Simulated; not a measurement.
## As3P: stable or not

The cell was found from a structure generator's guess, not taken from experiment.

Theory: DFT PBE+D3(BJ), scalar-relativistic, plane waves, PAW. Plane waves to 420 eV, a 12×12×1 mesh through Γ for the 4-atom cell and 0.02 eV Gaussian smearing; no spin polarisation.

Only a and b repeat, and vacuum parts the sheet from its images along c.

```cif
data_structure
_symmetry_space_group_name_H-M 'P 1'
_symmetry_Int_Tables_number 1
_cell_length_a 3.4952
_cell_length_b 3.4952
_cell_length_c 36.9869
_cell_angle_alpha 90.000
_cell_angle_beta 90.000
_cell_angle_gamma 120.000
_cell_volume 391.30
loop_
_atom_site_label
_atom_site_type_symbol
_atom_site_fract_x
_atom_site_fract_y
_atom_site_fract_z
_atom_site_occupancy
P1 P 0.00000 0.00000 0.18140 1
As1 As 0.33333 0.66667 0.21673 1
As2 As 0.33333 0.66667 0.32167 1
As3 As 0.00000 0.00000 0.36005 1
```

The zero of energy is the elements' standard structures at the same level; no fitted shifts are applied. The references include black phosphorus.

**Question.** These tests were run: energy against the elements; phonons at Γ. What do they show?

**Answer.**

| test | result |
| --- | --- |
| energy against the elements | +0.198 eV/atom |
| phonons at Γ | imaginary modes down to 15i cm⁻¹ |

It fails one test: energy against the elements. It may still be a metastable minimum. Undecided within the accuracy: phonons at Γ.

The run for the phonons used a 12×12×1 k mesh.

Wall times, where recorded: PBE+D3(BJ) single point (4 atoms), 13 s; PBE+D3(BJ) cell relaxation (2 runs, 4 atoms), 2.3 to 4.2 min each; PBE+D3(BJ) phonon run, 15 min. They ran on one thread of Intel Xeon at 2.5 GHz (Skylake/Cascade Lake). This isn't a like-for-like benchmark. The hosts were shared, so the times are rough. The program was a development build.
